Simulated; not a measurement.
## Structure search for Hf2Si3N

The calculation used an electronic-structure code, DFT PBE, scalar-relativistic, plane waves, PAW. All cells share a 420 eV cutoff and Γ-centred k meshes spaced at most about 0.3 Å⁻¹ (about 0.25 or finer for metals, 2π included). No spin polarisation.

Energies over the elements count from the elements' standard structures at the same level (N₂ as a molecule), with no fitted energy shifts.

All energies are static (0 K, no zero-point motion). Larger cells and other orderings weren't all tried, so the list isn't exhaustive. The k mesh leaves some 4 meV/atom of noise in the energy of each metallic cell. Spin–orbit coupling, which can matter for Hf, is left out. A magnetic state wasn't ruled out in cells without spin, among them P-3m1 at 14.6 Å³/atom, Cmmm, I4/mmm, P-3m1 at 16.1 Å³/atom, R-3m.

Invented guesses were relaxed alike, and ends that match in structure were merged. ΔE counts from the first row. Coordination counts Hf or Si atoms around N (for each partner element, those within 1.25 times its shortest distance or 1.15 times the sum of covalent radii, where it is the nearest in units of that sum or under 1.3; a plus sign parts groups by distance over the sum of covalent radii; the shortest distance is added where it exceeds 1.18 times the sum of covalent radii). The ends were matched against large subsets of the Crystallography Open Database and the Materials Project, so a missing match doesn't prove that a structure is unreported.

```tsv
#	reached from	type and space group	atoms	Å³/atom	coordination	ΔE (meV/atom)	gap on mesh (eV)	in databases
1	NaLa2Se3 type (P-3m1)	P-3m1 (No. 164)	6	14.6	N 6 from 2.2 Å	0	0.00	no match
2	Li2CeO3 type (Cmmm)	Cmmm (No. 65)	6	15.9	N 4	100	0.00	no match
3	random cell	I4/mmm (No. 139)	6	16.7	N 2+4	217	0.00	no match
4	random cell	P-3m1 (No. 164)	6	16.1	N 12 from 2.3 Å	222	0.00	no match
5	Er2Al3Cu type (R-3m)	R-3m (No. 166)	6	14.9	N 6 from 3.1 Å	302	0.00	no match
```

The lowest: Space group P-3m1 (No. 164), trigonal, a = 2.942 Å, c = 11.664 Å. Hf has 6 Si at 2.80–2.85 Å and 6 Hf at 2.94 Å; Si on a site of symmetry 3m is surrounded by 3 N at 2.15 Å and 3 Hf at 2.80 Å; Si on a site of symmetry -3m is surrounded by 6 Hf at 2.85 Å and 6 Si at 2.94 Å; around N lie 6 Si at 2.15 Å. Its energy over the elements is −0.01 eV/atom. The formation energy is too near zero to say whether this cell lies below the elements. An observed structure of this formula, if there is one, may be missing.

```
Hf Si N
1.0
     2.94168    0.00000    0.00000
    -1.47084    2.54757    0.00000
     0.00000    0.00000   11.66442
Hf Si N
2 3 1
Cartesian
  0.0000 1.6984 8.1224
  1.4708 0.8492 3.5420
  0.0000 1.6984 1.3193
  1.4708 0.8492 10.3451
  0.0000 0.0000 5.8322
  0.0000 0.0000 0.0000
```

The second: Space group Cmmm (No. 65), orthorhombic, a = 5.274 Å, b = 12.773 Å, c = 2.833 Å. Around Hf lie 5 Si at 2.66–2.84 Å, 2 Hf at 2.83 Å and 2 Hf at 3.08 Å; around Si on a site of symmetry m2m lie 2 N at 1.94 Å, 1 Hf at 2.66 Å, 1 Si at 2.66 Å, 2 Si at 2.83 Å, 2 Hf at 2.84 Å and 4 Si at 3.28 Å; around Si on a site of symmetry mmm lie 2 N at 2.64 Å, 4 Hf at 2.78 Å, 2 Si at 2.83 Å and 8 Si at 3.28 Å; N has 4 Si at 1.94 Å and 2 Si at 2.64 Å. Counting Hf or Si atoms around N, the first has N 6 from 2.2 Å and the second has N 4. Cells relaxed within their symmetry can be saddle points.

```cif
data_structure
_symmetry_space_group_name_H-M 'Cmmm'
_symmetry_Int_Tables_number 65
_cell_length_a 5.2737
_cell_length_b 12.7734
_cell_length_c 2.8331
_cell_angle_alpha 90.000
_cell_angle_beta 90.000
_cell_angle_gamma 90.000
_cell_volume 190.84
loop_
_atom_site_label
_atom_site_type_symbol
_atom_site_symmetry_multiplicity
_atom_site_Wyckoff_symbol
_atom_site_fract_x
_atom_site_fract_y
_atom_site_fract_z
_atom_site_occupancy
Hf1 Hf 4 j 0.00000 0.31232 0.50000 1
Si1 Si 4 j 0.50000 0.39582 0.50000 1
Si2 Si 2 b 0.50000 0.00000 0.00000 1
N1 N 2 a 0.00000 0.00000 0.00000 1
```

Some structure types and database cells were kept out of the candidates from the start, so a known form may be missing.
